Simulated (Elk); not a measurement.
**Eigenvalues along a path: Cd (bcc type), speed of light × 2**

```
Cd
1.0
    -1.79438    1.79438    1.79438
     1.79438   -1.79438    1.79438
     1.79438    1.79438   -1.79438
Cd
1
Direct
  0.00000 0.00000 0.00000
```

The cell is a prototype at a set volume, not relaxed; it needn't be the stable phase.

All numbers are PBE results (scalar-relativistic) from Elk 11.2.3 (with local patches), with a Γ-centred 15×15×15 k mesh, Fermi–Dirac smearing of 0.082 eV, R·Kmax = 7.5, lmax = 8, sphere radii Cd 2.60 bohr, no spin polarisation. Methods: all-electron APW+lo with Dirac cores.

This run: bcc, speed of light scaled by 2.

The speed of light is scaled for the sake of the experiment; factors under 1 make relativity stronger than in nature.

Elk's basis wasn't converged run by run.

Path points, in fractions of the reciprocal vectors: Γ (0.000, 0.000, 0.000), H (0.500, -0.500, 0.500), N (0.000, 0.000, 0.500), P (0.250, 0.250, 0.250). The distance column jumps between branches of the path. Levels in eV from the Fermi level; bands 4 to 12, counted from the lowest band of the run. The gap is zero.

```
# k(1/Å) point b4 b5 b6 b7 b8 b9 b10 b11 b12
0.000 Γ -9.82 -9.82 -9.82 -9.25 -9.25 -8.36 14.86 14.86 14.86
0.250 - -9.81 -9.81 -9.78 -9.30 -9.26 -8.09 13.30 13.48 13.48
0.500 - -9.76 -9.76 -9.66 -9.43 -9.30 -7.25 10.85 10.85 11.28
0.750 - -9.64 -9.64 -9.62 -9.50 -9.43 -5.84 8.39 8.39 9.27
1.000 - -9.84 -9.65 -9.46 -9.46 -9.31 -3.90 6.28 6.28 7.89
1.251 - -10.04 -9.92 -9.24 -9.24 -9.14 -1.51 4.62 4.62 7.08
1.501 - -10.18 -10.14 -9.06 -9.06 -9.03 1.20 3.54 3.54 6.64
1.751 H -10.23 -10.23 -8.99 -8.99 -8.99 3.17 3.17 3.17 6.16
1.998 - -10.17 -10.15 -9.10 -9.05 -8.98 2.13 2.21 3.53 6.94
2.246 - -10.04 -9.94 -9.41 -9.24 -8.95 0.61 0.78 4.56 7.44
2.494 - -9.98 -9.75 -9.64 -9.36 -8.91 -0.81 -0.15 6.07 8.10
2.741 - -10.07 -10.01 -9.36 -9.34 -8.89 -1.81 -0.66 7.81 8.96
2.989 N -10.14 -10.10 -9.30 -9.25 -8.89 -2.17 -0.82 8.90 9.49
3.236 - -10.09 -10.08 -9.31 -9.25 -8.98 -4.01 1.49 9.31 9.79
3.484 - -10.01 -9.96 -9.34 -9.26 -9.24 -5.91 4.77 10.45 10.68
3.732 - -9.93 -9.85 -9.53 -9.34 -9.27 -7.28 8.42 12.09 12.16
3.979 - -9.85 -9.82 -9.74 -9.29 -9.27 -8.10 12.29 13.88 14.22
4.227 Γ -9.82 -9.82 -9.82 -9.25 -9.25 -8.36 14.86 14.86 14.86
4.480 - -9.84 -9.84 -9.74 -9.28 -9.28 -8.08 12.88 12.88 13.25
4.732 - -9.89 -9.89 -9.54 -9.30 -9.30 -7.22 9.87 9.99 9.99
4.985 - -9.94 -9.94 -9.38 -9.29 -9.29 -5.75 6.82 7.40 7.40
5.238 - -9.95 -9.95 -9.35 -9.27 -9.27 -3.70 4.36 5.17 5.17
5.490 - -9.89 -9.89 -9.50 -9.25 -9.25 -1.17 2.60 3.33 3.33
5.743 P -9.76 -9.76 -9.76 -9.24 -9.24 1.37 1.92 1.92 1.92
5.996 - -10.00 -9.64 -9.64 -9.24 -9.24 0.91 1.01 1.01 5.16
6.248 - -10.06 -9.62 -9.62 -9.21 -9.21 0.66 0.66 0.76 8.76
6.501 - -9.87 -9.77 -9.77 -9.14 -9.14 0.89 0.89 0.97 11.81
6.754 - -9.98 -9.98 -9.51 -9.05 -9.05 1.53 1.60 1.60 10.24
7.007 - -10.16 -10.16 -9.13 -9.00 -9.00 2.44 2.58 2.58 7.55
7.259 H -10.23 -10.23 -8.99 -8.99 -8.99 3.17 3.17 3.17 6.16
8.776 P -9.76 -9.76 -9.76 -9.24 -9.24 1.37 1.92 1.92 1.92
8.994 - -9.94 -9.82 -9.52 -9.25 -9.24 0.30 0.45 3.29 3.80
9.213 - -10.04 -9.95 -9.27 -9.24 -9.23 -1.00 -0.29 5.30 5.89
9.432 - -10.09 -10.08 -9.29 -9.24 -8.99 -1.86 -0.69 7.52 8.07
9.651 N -10.14 -10.10 -9.30 -9.25 -8.89 -2.17 -0.82 8.90 9.49
```

Timing: the Elk run behind this took 16 s of wall time on one thread of Arm Neoverse V1. The command was `OMP_NUM_THREADS=1 elk`. The host was shared with other jobs, which can slow a run.
